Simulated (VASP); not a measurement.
Crystal: Sc2C.

```
Sc C
1.0
     0.00000    2.82095    2.82095
     2.82095    0.00000    2.82095
     2.82095    2.82095    0.00000
Sc C
2 1
Direct
  0.75000 0.75000 0.75000
  0.25000 0.25000 0.25000
  0.00000 0.00000 0.00000
```

The cell was built by a generator and needn't be a form met in nature.

```yaml
Program: VASP 6.6.1
Task: relaxation of cell and atoms
Functional: PBEsol
Dispersion: D3
Potentials_or_basis: VASP PAW PBE potentials, release 64 (Sc_sv, C)
Cutoff: 600 eV
k_mesh: 8 × 8 × 8
Occupations: fermi-dirac, width 0.05 eV
Spin: no spin polarisation
```

At the start: pressure -5.6 GPa; volume 14.97 Å³/atom.

**Question.** How do energy, volume and symmetry change on relaxing?

**Answer.** Over 3 steps the energy falls by 12.4 meV/atom and the volume is 14.28 Å³/atom (-4.6 %); space group Fm-3m (No. 225, to 0.05 Å).

Step by step:
| step | energy change (eV) | largest force (eV/Å) | pressure (GPa) | volume (Å³) |
| --- | --- | --- | --- | --- |
| 1 | 0.0000 | 0.0000 | -5.56 | 44.90 |
| 2 | -0.0224 | 0.0000 | 3.97 | 41.61 |
| 3 | -0.0372 | 0.0000 | -0.01 | 42.84 |

Final structure:
```
CELL_PARAMETERS angstrom
0.00000 2.77710 2.77710
2.77710 0.00000 2.77710
2.77710 2.77710 0.00000
ATOMIC_POSITIONS crystal
Sc 0.75000 0.75000 0.75000
Sc 0.25000 0.25000 0.25000
C 0.00000 0.00000 0.00000
```

Caveat: the PAW data sets were made with another functional, which shifts forces and pressure a little; pairwise dispersion overbinds metals, which lowers pressure and volume.

The PBEsol+D3 cell relaxation behind this (3 atoms in its input) took 65 s on one MPI rank of Intel Xeon Platinum 8488C (Sapphire Rapids). Launch command: `mpirun -np 1 vasp_std > vasp.out`. The host was shared with other jobs.
